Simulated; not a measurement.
Start of a relaxation of GaB3Sb4:

Space group P3m1 (No. 156). a = 3.841 Å, b = 3.841 Å, c = 12.684 Å, α = 90.00°, β = 90.00°, γ = 120.00°
```csv
atom,site,symmetry,x,y,z
Ga,1a,3m.,0.0000,0.0000,0.2503
B,1a,3m.,0.0000,0.0000,0.7503
B,1c,3m.,0.6667,0.3333,0.0003
B,1c,3m.,0.6667,0.3333,0.5003
Sb,1a,3m.,0.0000,0.0000,0.4371
Sb,1a,3m.,0.0000,0.0000,0.9371
Sb,1c,3m.,0.6667,0.3333,0.1871
Sb,1c,3m.,0.6667,0.3333,0.6871
```

Method: DFT PBE, scalar-relativistic, plane waves, PAW. Cutoff 420 eV, Gaussian smearing, Γ-centred meshes. Cell and atoms relax first on a coarse mesh and then on a finer one. In between, the cell is made exact in the group found at 0.06 Å. In metals the finer mesh still leaves noise of several meV/atom or more. The steps can't lower the symmetry of their start. No spin polarisation.

A guess keeps its type if space group and coordination stay and the shape of the cell changes little (axis ratios within about 15 %, angles within 6°); the volume may change.

Q: Does this structure survive the relaxation?

A: It keeps its type. The symmetry stays P3m1 (No. 156). The volume per atom grows by 2.6 %, from 20.3 to 20.8 Å³. The shortest distance goes from 2.36 Å (B–Sb and Ga–Sb) to 2.30 Å (B–Sb). The ratio c/a of the conventional cell changes by a factor of 1.02. Counting neighbours within 15 % of an atom's shortest distance, the start has B 4, Ga 4, Sb 4 and the end B 4, Ga 4, Sb 4.

The zero of energy is the elements' standard structures at the same level; no fitted shifts are applied.

Q: At what energy does it end?

A: +0.37 eV/atom. A positive value: parting into the elements would lower its energy.

The last run used a 12×12×4 mesh (in the run's order of axes) for its 8-atom cell and Gaussian smearing of 0.10 eV. These runs have no spin–orbit coupling, which can matter for Sb. Symmetry constrained the relaxation, so the result can be a saddle point.

Wall times with 8 atoms in the input, where recorded: PBE single point, 11 s; PBE cell relaxation (2 runs), 90 s to 4.5 min each. They ran on one thread of Arm Neoverse V1. Launch command: `dft run input.yaml --threads 1 --pin off --max-ram 2560MiB --backend cpu --events-out ev --progress --plain --runs-dir out`. Each time covers all that its run computed. The hosts were shared, and the program was a development build.
